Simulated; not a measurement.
What a trial cell of SrTl relaxes into

Computed with DFT PBE, scalar-relativistic, plane waves, PAW. Cutoff 420 eV, Γ-centred k mesh, Gaussian smearing, no spin polarisation in the final step.

The start puts SrTl on the NaTl (B32) structure type (Fd-3m, No. 227), with Sr in place of Na, at a guessed volume.

```yaml
crystal:
  lattice:
    - [0.00000, 4.08224, 4.08224]
    - [4.08224, 0.00000, 4.08224]
    - [4.08224, 4.08224, 0.00000]
  atoms:
    - { symbol: Sr, position: [0.50000, 0.50000, 0.50000] }
    - { symbol: Sr, position: [0.75000, 0.75000, 0.75000] }
    - { symbol: Tl, position: [0.00000, 0.00000, 0.00000] }
    - { symbol: Tl, position: [0.25000, 0.25000, 0.25000] }
```

Cell and atoms relax at zero pressure; the relaxation can't lower the symmetry of the start.

The zero of energy is the elements' standard structures at the same level; no fitted shifts are applied.

Question: Describe the relaxed structure.

Answer: It keeps Fd-3m (No. 227). The result has the NaTl (B32) structure. Conventional cell: a = 8.291 Å. Around Sr lie 4 Sr at 3.59 Å, 4 Tl at 3.59 Å and 6 Tl at 4.15 Å; Tl has 4 Sr at 3.59 Å, 4 Tl at 3.59 Å and 6 Sr at 4.15 Å.

```
Sr Tl
1.0
     0.00000    4.14528    4.14528
     4.14528    0.00000    4.14528
     4.14528    4.14528    0.00000
Sr Tl
2 2
Direct
  0.00000 0.00000 0.00000
  0.25000 0.25000 0.25000
  0.50000 0.50000 0.50000
  0.75000 0.75000 0.75000
```

Question: What are its volume, energy, density and gap?

Answer: The volume per atom is 35.61 Å³. The density is 6.81 g/cm³ and the energy over the elements is -0.16 eV/atom. The gap on the 10×10×10 mesh is 0 eV (a metal).

The final run used a 10×10×10 mesh on its 4-atom cell and 0.10 eV smearing. For metals, differences of a few meV/atom aren't resolved. Spin–orbit coupling is left out. Symmetry constrained the relaxation, so the result can be a saddle point. The steps took about 40 core-seconds in all.

Cost: 2 runs of about 0.72 core-minutes in all, on Arm Neoverse V1 (shared hosts).